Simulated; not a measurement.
Method: DFT PBE, scalar-relativistic, plane waves, PAW. Settings: cutoff 420 eV, Γ-centred meshes spaced at most about 0.3 Å⁻¹, and about 0.25 Å⁻¹ or finer for metals (2π included), Gaussian smearing. No spin polarisation in the final relaxations.

All energies are static (0 K, no zero-point motion). All come from trial cells, and lower structures may exist.

Question: These unrelaxed guesses for NaHgH2 are each relaxed within their symmetry. Order them by the energy at which they end, lowest first.
1.

```
CELL_PARAMETERS angstrom
3.05996 0.00000 0.00000
0.00000 3.05996 0.00000
0.00000 0.00000 6.11991
ATOMIC_POSITIONS crystal
Na 0.00000 0.00000 0.50000
Hg 0.00000 0.00000 0.00000
H 0.50000 0.50000 0.25000
H 0.50000 0.50000 0.75000
```

2.

```
CELL_PARAMETERS angstrom
3.60624 0.00000 0.00000
0.00000 3.60624 0.00000
0.00000 0.00000 5.10000
ATOMIC_POSITIONS crystal
Na 0.00000 0.00000 0.00000
Hg 0.50000 0.50000 0.50000
H 0.00000 0.00000 0.50000
H 0.50000 0.50000 0.00000
```

Answer: 1 (ends in P4/mmm, 0 meV/atom), 2 (ends in P4/mmm, 46 meV/atom). Even the lowest end lies +0.13 eV/atom against the elements.

Spin–orbit coupling, which can matter for Hg, is left out. With hydrogen, zero-point motion can shift such differences by 10 meV/atom or more. A magnetic state wasn't ruled out in cells without spin, among them P4/mmm at 21.1 Å³/atom, P4/mmm at 14.7 Å³/atom. Cells relaxed within their symmetry can be saddle points. Some structure types and database cells were kept out of the candidates from the start, so a known form may be missing.

Run times: of two of the runs behind this (PBE cell relaxation; inputs of 4 atoms), the shorter needed 30 s of wall time and the longer 76 s, on one thread of AMD EPYC 7R43 (Zen 3). Launch command: `dft run input.yaml --threads 1 --pin off --max-ram 2048MiB --backend cpu --events-out ev --progress --plain --runs-dir out`. The hosts were shared with other jobs. The program was a development build.
